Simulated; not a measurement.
Input file:

```yaml
crystal:
  lattice:
    - [4.9214631971, 0.0, 0.0]
    - [-2.4607315985, 4.2621121524, 0.0]
    - [0.0, 0.0, 28.0]
  atoms:
    - { symbol: In, position: [0.3333333333, 0.6666666667, 0.5103571429] }
    - { symbol: Bi, position: [0.6666666667, 0.3333333333, 0.4896428571] }
  periodic: [true, true, false]
basis:
  ecutwfc: 420
kpoints:
  mp_grid: { grid: [12, 12, 1] }
hamiltonian:
  xc: pbe
  dispersion: d3bj
scf:
  occupations: { method: gaussian, width: 0.1 }
output:
  forces: true
  stress: true
  eigenvalues: true
  write_density: true
  write_potential: true
  elf: true
  volumetric_format: npy
relax:
  adjacent_minimum: "off"
  f_tol: 0.005
  max_steps: 80
  cell: { stress_2d_tol: 0.02 }
```

Command:
```bash
dft run input.yaml --threads 1 --pin off --max-ram 3072MiB --backend cpu --events-out ev --progress --plain --runs-dir out
```

The calculation used an electronic-structure code, DFT PBE+D3(BJ), scalar-relativistic, plane waves, PAW.

From the run's log, abridged:

```
Pseudopotentials: kind: paw
Pseudopotential: In, paw, valence charge 13, recommended cutoff 420 eV (normal)
Pseudopotential: Bi, paw, valence charge 15, recommended cutoff 420 eV (normal)
Functional definition: PBE
Crystal: 2 atoms, lattice volume = 587.323 Å³
Basis set: ecut = 420 eV, 11511 PW (Γ), exchange–correlation on 72×72×384 points (8 copies of the dense FFT grid, shifted against one another)
Bands: 18, of which v1, the nominal top of the filled ones, is band 14 counted from 1 (13 counted from 0)
Symmetry: 6 space group operations
Space group: P3m1 (ITA 156), of the structure as read, at distance tolerance 8.4e-5 Å
k-points: 19 of 144 (time reversal used)
Initial density: superposition of atomic densities (neutral atoms: chi_scale 0, normalization atom), corrected by the library's trained network
Initial wavefunctions: pseudopotential atomic-orbital guess
Functional: x = pbe(κ = 0.804, μ = 0.21951497), c = pbe(β = 0.06672455)
SCF iter   1: F=—  HF=-17993.938340 eV  |F-HF|=—  |Δ(HF+E_count)|=         —  Δρ=7.38e-4  dr2=6.84e-3  ethr=1.77e-3  ⟨swp⟩=10.3  Hψ=2530  notcnv=0
SCF iter   2: F=—  HF=-17993.940682 eV  |F-HF|=—  |Δ(HF+E_count)|=   2.34e-3  Δρ=4.59e-4  dr2=3.70e-3  ethr=2.44e-5  ⟨swp⟩=3.1  Hψ=938  notcnv=0
SCF iter   3: F=—  HF=-17993.940183 eV  |F-HF|=—  |Δ(HF+E_count)|=   4.98e-4  Δρ=1.92e-4  dr2=1.02e-3  ethr=1.32e-5  ⟨swp⟩=2.2  Hψ=660  notcnv=0
SCF iter   4: F=—  HF=-17993.940040 eV  |F-HF|=—  |Δ(HF+E_count)|=   1.43e-4  Δρ=6.59e-5  dr2=3.24e-5  ethr=3.63e-6  ⟨swp⟩=3.7  Hψ=696  notcnv=0
SCF iter   5: F=—  HF=-17993.940041 eV  |F-HF|=—  |Δ(HF+E_count)|=   1.15e-6  Δρ=1.37e-5  dr2=1.95e-6  ethr=1.16e-7  ⟨swp⟩=2.8  Hψ=698  notcnv=0
SCF iter   6: F=—  HF=-17993.940044 eV  |F-HF|=—  |Δ(HF+E_count)|=   2.89e-6  Δρ=4.32e-6  dr2=1.48e-7  ethr=6.97e-9  ⟨swp⟩=3.3  Hψ=716  notcnv=0
SCF iter   7: F=-17993.940045 eV  HF=-17993.940045 eV  |F-HF|=7.81e-8  |Δ(HF+E_count)|=   4.45e-7  Δρ=1.34e-6  dr2=1.33e-8  ethr=3.57e-10  ⟨swp⟩=22.0  Hψ=3903  notcnv=0
SCF 1 converged in 7 iterations: F = -17993.940045 eV  dr2 = 1.33e-8
relax step   1: F+E_penalty+E_count = -17993.94004468 eV  Δ(F+E_penalty+E_count) = +0.000e0 eV  max|allowed force component| = 4.056e-1 eV/Å  Δτ_max = 0.0000 Å  P = -0.550 N/m  Ω = 587.323 Å³  fix = [c, alpha, beta]  reactions: c +0.000 N/m (7 SCF iters, dr2 threshold 1.00e-7 eV, accepted)
Crystal: 2 atoms, lattice volume = 573.032 Å³
Basis set: ecut = 420 eV, 11151 PW (Γ), exchange–correlation on 72×72×384 points (8 copies of the dense FFT grid, shifted against one another)
Initial density: handed on by an earlier stage of this run
Initial wavefunctions: those handed on with the density
SCF iter   1: F=—  HF=-17994.001693 eV  |F-HF|=—  |Δ(HF+E_count)|=         —  Δρ=2.45e-3  dr2=5.31e-2  ethr=1.90e-4  ⟨swp⟩=2.0  Hψ=2786  notcnv=0
SCF iter   2: F=—  HF=-17993.983181 eV  |F-HF|=—  |Δ(HF+E_count)|=   1.85e-2  Δρ=1.07e-3  dr2=5.89e-3  ethr=1.90e-4  ⟨swp⟩=3.8  Hψ=748  notcnv=0
SCF iter   3: F=—  HF=-17993.981912 eV  |F-HF|=—  |Δ(HF+E_count)|=   1.27e-3  Δρ=3.28e-4  dr2=2.29e-3  ethr=2.10e-5  ⟨swp⟩=2.5  Hψ=603  notcnv=0
SCF iter   4: F=—  HF=-17993.981815 eV  |F-HF|=—  |Δ(HF+E_count)|=   9.71e-5  Δρ=2.16e-4  dr2=1.76e-3  ethr=8.16e-6  ⟨swp⟩=3.2  Hψ=651  notcnv=0
SCF iter   5: F=—  HF=-17993.981584 eV  |F-HF|=—  |Δ(HF+E_count)|=   2.31e-4  Δρ=9.21e-5  dr2=2.23e-4  ethr=6.27e-6  ⟨swp⟩=1.6  Hψ=363  notcnv=0
SCF iter   6: F=—  HF=-17993.981566 eV  |F-HF|=—  |Δ(HF+E_count)|=   1.79e-5  Δρ=2.25e-5  dr2=9.54e-6  ethr=7.97e-7  ⟨swp⟩=2.3  Hψ=511  notcnv=0
SCF iter   7: F=—  HF=-17993.981579 eV  |F-HF|=—  |Δ(HF+E_count)|=   1.22e-5  Δρ=6.52e-6  dr2=2.72e-7  ethr=3.41e-8  ⟨swp⟩=2.7  Hψ=633  notcnv=0
SCF iter   8: F=-17993.981579 eV  HF=-17993.981579 eV  |F-HF|=4.98e-8  |Δ(HF+E_count)|=   4.18e-8  Δρ=2.27e-6  dr2=6.07e-8  ethr=7.14e-10  ⟨swp⟩=19.7  Hψ=3836  notcnv=0
SCF iter   9: F=-17993.981579 eV  HF=-17993.981579 eV  |F-HF|=6.22e-9  |Δ(HF+E_count)|=   8.08e-9  Δρ=7.75e-7  dr2=7.88e-9  ethr=2.17e-10  ⟨swp⟩=9.9  Hψ=2790  notcnv=0
SCF iter  10: F=-17993.981579 eV  HF=-17993.981579 eV  |F-HF|=5.09e-11  |Δ(HF+E_count)|=  9.13e-10  Δρ=1.17e-7  dr2=1.06e-10  ethr=2.81e-11  ⟨swp⟩=8.1  Hψ=2403  notcnv=0
SCF 2 converged in 10 iterations: F = -17993.981579 eV  dr2 = 1.06e-10
relax step   2: F+E_penalty+E_count = -17993.98157869 eV  Δ(F+E_penalty+E_count) = -4.153e-2 eV  max|allowed force component| = 3.952e-1 eV/Å  Δτ_max = 0.1947 Å  P = -0.916 N/m  Ω = 573.032 Å³  energy of the carried Pulay correction = +3.352e-4 eV  fix = [c, alpha, beta]  reactions: c  0.000 N/m (10 SCF iters, dr2 threshold 2.00e-7 eV, accepted)
Crystal: 2 atoms, lattice volume = 568.519 Å³
Basis set: ecut = 420 eV, 11067 PW (Γ), exchange–correlation on 72×72×384 points (8 copies of the dense FFT grid, shifted against one another)
SCF iter   1: F=—  HF=-17994.017808 eV  |F-HF|=—  |Δ(HF+E_count)|=         —  Δρ=9.84e-4  dr2=6.45e-3  ethr=2.54e-5  ⟨swp⟩=2.1  Hψ=2611  notcnv=0
SCF iter   2: F=—  HF=-17994.015984 eV  |F-HF|=—  |Δ(HF+E_count)|=   1.82e-3  Δρ=3.82e-4  dr2=1.65e-3  ethr=2.30e-5  ⟨swp⟩=2.8  Hψ=636  notcnv=0
SCF iter   3: F=—  HF=-17994.015737 eV  |F-HF|=—  |Δ(HF+E_count)|=   2.48e-4  Δρ=2.05e-4  dr2=1.19e-3  ethr=5.91e-6  ⟨swp⟩=3.0  Hψ=697  notcnv=0
SCF iter   4: F=—  HF=-17994.015526 eV  |F-HF|=—  |Δ(HF+E_count)|=   2.11e-4  Δρ=5.48e-5  dr2=3.04e-5  ethr=4.25e-6  ⟨swp⟩=2.7  Hψ=586  notcnv=0
SCF iter   5: F=—  HF=-17994.015531 eV  |F-HF|=—  |Δ(HF+E_count)|=   5.17e-6  Δρ=1.27e-5  dr2=2.06e-6  ethr=1.08e-7  ⟨swp⟩=3.2  Hψ=784  notcnv=0
SCF iter   6: F=-17994.015532 eV  HF=-17994.015531 eV  |F-HF|=1.80e-7  |Δ(HF+E_count)|=   3.67e-7  Δρ=3.00e-6  dr2=6.35e-8  ethr=7.14e-10  ⟨swp⟩=19.1  Hψ=4598  notcnv=0
SCF 3 converged in 6 iterations: F = -17994.015532 eV  dr2 = 6.35e-8
relax step   3: F+E_penalty+E_count = -17994.01553167 eV  Δ(F+E_penalty+E_count) = -3.395e-2 eV  max|allowed force component| = 3.265e-2 eV/Å  Δτ_max = 0.0757 Å  P = -0.451 N/m  Ω = 568.519 Å³  energy of the carried Pulay correction = +4.428e-4 eV  fix = [c, alpha, beta]  reactions: c  0.000 N/m (6 SCF iters, dr2 threshold 2.00e-7 eV, accepted)
Crystal: 2 atoms, lattice volume = 560.105 Å³
Basis set: ecut = 420 eV, 10857 PW (Γ), exchange–correlation on 72×72×384 points (8 copies of the dense FFT grid, shifted against one another)
SCF iter   1: F=—  HF=-17994.022876 eV  |F-HF|=—  |Δ(HF+E_count)|=         —  Δρ=2.20e-4  dr2=6.97e-4  ethr=2.41e-6  ⟨swp⟩=3.5  Hψ=2933  notcnv=0
SCF iter   2: F=—  HF=-17994.022702 eV  |F-HF|=—  |Δ(HF+E_count)|=   1.74e-4  Δρ=1.22e-4  dr2=2.68e-4  ethr=2.41e-6  ⟨swp⟩=3.0  Hψ=534  notcnv=0
SCF iter   3: F=—  HF=-17994.022688 eV  |F-HF|=—  |Δ(HF+E_count)|=   1.32e-5  Δρ=7.99e-5  dr2=2.31e-4  ethr=9.58e-7  ⟨swp⟩=3.3  Hψ=719  notcnv=0
SCF iter   4: F=—  HF=-17994.022648 eV  |F-HF|=—  |Δ(HF+E_count)|=   4.08e-5  Δρ=2.36e-5  dr2=2.17e-6  ethr=8.27e-7  ⟨swp⟩=2.5  Hψ=439  notcnv=0
SCF iter   5: F=—  HF=-17994.022662 eV  |F-HF|=—  |Δ(HF+E_count)|=   1.39e-5  Δρ=8.22e-6  dr2=3.88e-7  ethr=7.76e-9  ⟨swp⟩=2.8  Hψ=657  notcnv=0
SCF iter   6: F=-17994.022662 eV  HF=-17994.022662 eV  |F-HF|=1.37e-8  |Δ(HF+E_count)|=   1.29e-8  Δρ=1.85e-6  dr2=2.02e-8  ethr=7.14e-10  ⟨swp⟩=19.3  Hψ=3741  notcnv=0
SCF 4 converged in 6 iterations: F = -17994.022662 eV  dr2 = 2.02e-8
relax step   4: F+E_penalty+E_count = -17994.02266165 eV  Δ(F+E_penalty+E_count) = -7.130e-3 eV  max|allowed force component| = 2.468e-2 eV/Å  Δτ_max = 0.0108 Å  P = -0.219 N/m  Ω = 560.105 Å³  energy of the carried Pulay correction = +6.457e-4 eV  fix = [c, alpha, beta]  reactions: c  0.000 N/m (6 SCF iters, dr2 threshold 2.00e-7 eV, accepted)
Crystal: 2 atoms, lattice volume = 551.764 Å³
Basis set: ecut = 420 eV, 10671 PW (Γ), exchange–correlation on 72×72×384 points (8 copies of the dense FFT grid, shifted against one another)
SCF iter   1: F=—  HF=-17994.025466 eV  |F-HF|=—  |Δ(HF+E_count)|=         —  Δρ=2.50e-4  dr2=8.60e-4  ethr=2.97e-6  ⟨swp⟩=3.8  Hψ=2936  notcnv=0
SCF iter   2: F=—  HF=-17994.025237 eV  |F-HF|=—  |Δ(HF+E_count)|=   2.30e-4  Δρ=1.38e-4  dr2=3.02e-4  ethr=2.97e-6  ⟨swp⟩=2.9  Hψ=525  notcnv=0
SCF iter   3: F=—  HF=-17994.025230 eV  |F-HF|=—  |Δ(HF+E_count)|=   6.64e-6  Δρ=9.19e-5  dr2=3.27e-4  ethr=1.08e-6  ⟨swp⟩=3.3  Hψ=756  notcnv=0
SCF iter   4: F=—  HF=-17994.025176 eV  |F-HF|=—  |Δ(HF+E_count)|=   5.37e-5  Δρ=2.85e-5  dr2=3.26e-6  ethr=1.08e-6  ⟨swp⟩=2.3  Hψ=408  notcnv=0
SCF iter   5: F=—  HF=-17994.025183 eV  |F-HF|=—  |Δ(HF+E_count)|=   6.74e-6  Δρ=1.55e-5  dr2=2.34e-6  ethr=1.16e-8  ⟨swp⟩=2.7  Hψ=666  notcnv=0
SCF iter   6: F=—  HF=-17994.025182 eV  |F-HF|=—  |Δ(HF+E_count)|=   4.29e-7  Δρ=6.21e-6  dr2=2.23e-7  ethr=8.37e-9  ⟨swp⟩=2.7  Hψ=619  notcnv=0
SCF iter   7: F=-17994.025182 eV  HF=-17994.025182 eV  |F-HF|=7.64e-9  |Δ(HF+E_count)|=   6.22e-9  Δρ=9.93e-7  dr2=1.04e-8  ethr=3.82e-10  ⟨swp⟩=18.4  Hψ=3733  notcnv=0
SCF 5 converged in 7 iterations: F = -17994.025182 eV  dr2 = 1.04e-8
relax step   5: F+E_penalty+E_count = -17994.02518248 eV  Δ(F+E_penalty+E_count) = -2.521e-3 eV  max|allowed force component| = 2.046e-3 eV/Å  Δτ_max = 0.0140 Å  P = +0.012 N/m  Ω = 551.764 Å³  energy of the carried Pulay correction = +8.497e-4 eV  fix = [c, alpha, beta]  reactions: c +0.000 N/m (7 SCF iters, dr2 threshold 1.07e-7 eV, accepted)
Basis set: ecut = 420 eV, 10671 PW (Γ), exchange–correlation on 64×64×384 points (8 copies of the dense FFT grid, shifted against one another)
Initial wavefunctions: pseudopotential atomic-orbital guess (no wavefunctions were taken with the density)
SCF iter   1: F=—  HF=-17994.024256 eV  |F-HF|=—  |Δ(HF+E_count)|=         —  Δρ=3.34e-5  dr2=1.17e-6  ethr=1.17e-7  ⟨swp⟩=6.8  Hψ=4085  notcnv=0
SCF iter   2: F=—  HF=-17994.024321 eV  |F-HF|=—  |Δ(HF+E_count)|=   6.45e-5  Δρ=1.53e-5  dr2=2.43e-7  ethr=4.17e-9  ⟨swp⟩=3.1  Hψ=763  notcnv=0
SCF iter   3: F=—  HF=-17994.024321 eV  |F-HF|=—  |Δ(HF+E_count)|=   2.58e-7  Δρ=3.81e-6  dr2=1.49e-7  ethr=8.68e-10  ⟨swp⟩=3.3  Hψ=711  notcnv=0
SCF iter   4: F=—  HF=-17994.024321 eV  |F-HF|=—  |Δ(HF+E_count)|=   2.76e-9  Δρ=1.86e-6  dr2=8.70e-8  ethr=5.32e-10  ⟨swp⟩=2.7  Hψ=642  notcnv=0
SCF iter   5: F=—  HF=-17994.024321 eV  |F-HF|=—  |Δ(HF+E_count)|=   1.01e-8  Δρ=7.27e-7  dr2=9.02e-9  ethr=3.11e-10  ⟨swp⟩=2.1  Hψ=428  notcnv=0
SCF iter   6: F=—  HF=-17994.024321 eV  |F-HF|=—  |Δ(HF+E_count)|=  4.37e-10  Δρ=1.77e-7  dr2=1.99e-10  ethr=3.22e-11  ⟨swp⟩=2.6  Hψ=583  notcnv=0
SCF iter   7: F=—  HF=-17994.024321 eV  |F-HF|=—  |Δ(HF+E_count)|=  2.15e-10  Δρ=6.03e-8  dr2=1.40e-11  ethr=1.00e-12  ⟨swp⟩=2.3  Hψ=556  notcnv=0
SCF iter   8: F=—  HF=-17994.024321 eV  |F-HF|=—  |Δ(HF+E_count)|=  2.55e-11  Δρ=2.16e-8  dr2=3.99e-12  ethr=1.00e-12  ⟨swp⟩=13.3  Hψ=2557  notcnv=0
SCF iter   9: F=-17994.024321 eV  HF=-17994.024321 eV  |F-HF|=1.09e-11  |Δ(HF+E_count)|=    0.00e0  Δρ=1.20e-8  dr2=1.25e-12  ethr=1.00e-12  ⟨swp⟩=6.0  Hψ=1527  notcnv=0
SCF 6 converged in 9 iterations: F = -17994.024321 eV  dr2 = 1.25e-12
SCF converged after 9 iterations
Free energy (F): -17994.024321 eV
Harris-Foulkes:  -17994.024321 eV  (|F-HF|=1.09e-11)
Internal energy: -17994.023946 eV  (E = F + TS)
E sigma→0 (E₀):  -17994.024133 eV
Entropy (-TS):   -0.000375 eV (-0.187 meV/atom)
Fermi energy:    -4.285873 eV
--- Per-component energies (eV) ---
  E_band       = -519.295046
  E_kinetic    = 543.602325
  E_local      = -25342.962094  (includes V_loc(G=0)·N_el)
  E_nonlocal   = 924.826602
  E_hartree    = 12091.716082
  E_xc         = -365.134557
  E_vxc        = -241.432840  (∫ρ·V_xc dr)
  E_paw        = -14816.551870  (= ΣΔE_a)
  E_vpaw       = -586.760777  (= ΣTr[D̂ρ^β])
  E_aug_tail   = -0.000404  (compensation charges beyond the density's cutoff)
  E_ewald      = 8970.757512
  E_disp       = -0.277543  (pairwise vdW)
  E_smearing   = -0.000375  (= −TS)
--- Forces (eV/Å), atoms counted from 1 ---
  atom   1  In     0.00000000     0.00000000     0.00225518
  atom   2  Bi     0.00000000     0.00000000    -0.00225490
--- 2D stress c σ (N/m, compression-positive) ---
        0.012168       0.000000       0.000000
        0.000000       0.012168       0.000000
        0.000000       0.000000       0.000000
  P = ½ c Tr σ = 0.0122 N/m
--- Band table (eV; the first three rows and the last of 19) ---
  k-point 0: bands = ["-26.4221", "-26.4221", "-26.3767", "-26.3735", "-26.3735", "-18.7822", "-18.7145", "-18.7145", "-18.6390", "-18.6390", "-15.0000", "-7.4230", "-4.4047", "-4.4047", "-4.1942", "-1.9204", "-0.4474", "-0.4474"]
  k-point 1: bands = ["-26.4223", "-26.4219", "-26.3766", "-26.3736", "-26.3734", "-18.7813", "-18.7164", "-18.7146", "-18.6401", "-18.6375", "-14.9610", "-7.5145", "-5.0569", "-4.5109", "-3.4699", "-1.8843 (-1.8843°)", "-0.6397", "-0.2582"]
  k-point 2: bands = ["-26.4226", "-26.4213", "-26.3762", "-26.3738", "-26.3732", "-18.7791", "-18.7214", "-18.7150", "-18.6431", "-18.6334", "-14.8497", "-7.8321", "-5.5066", "-4.7661", "-2.9003", "-1.8428 (-1.8428°)", "-0.7251", "0.0280"]
  k-point 18: bands = ["-26.4224", "-26.4203", "-26.3743", "-26.3738", "-26.3728", "-18.7713", "-18.7389", "-18.7205", "-18.6581", "-18.6126", "-14.1783", "-9.4819", "-6.7032", "-4.6751", "-3.4305", "-0.2333", "0.4560", "0.6264"]
  ° read free of the cell's end (the report's vacuum.weakly_bound_levels)
--- Relaxed structure (5 steps of the walk, 5 accepted, 1 SCFs on fresh bases) ---
  F+E_penalty+E_count = -17994.02432088 eV   max|allowed force component| = 2.255e-3 eV/Å   (the final SCF, on the basis selected at the relaxed cell)
  cell:  # Å, volume = 551.7639 Å³
    - [4.77015289, 0.0, 3.68863419e-128]
    - [-2.38507644, 4.13107358, -7.36961440e-128]
    - [2.09859859e-127, -3.62985109e-127, 28.0]
  atoms:
    - { symbol: In, position: [0.33333333, 0.66666666, 0.51549137] }
    - { symbol: Bi, position: [0.66666666, 0.33333333, 0.48450862] }
```

The relaxation met its thresholds.

Spin–orbit coupling is left out, which can shift energies with elements as heavy as these.

Time and hardware: the PBE+D3(BJ) cell relaxation behind this (2 atoms in its input) took 2.6 min on one thread (processor not recorded). The program was a development build.
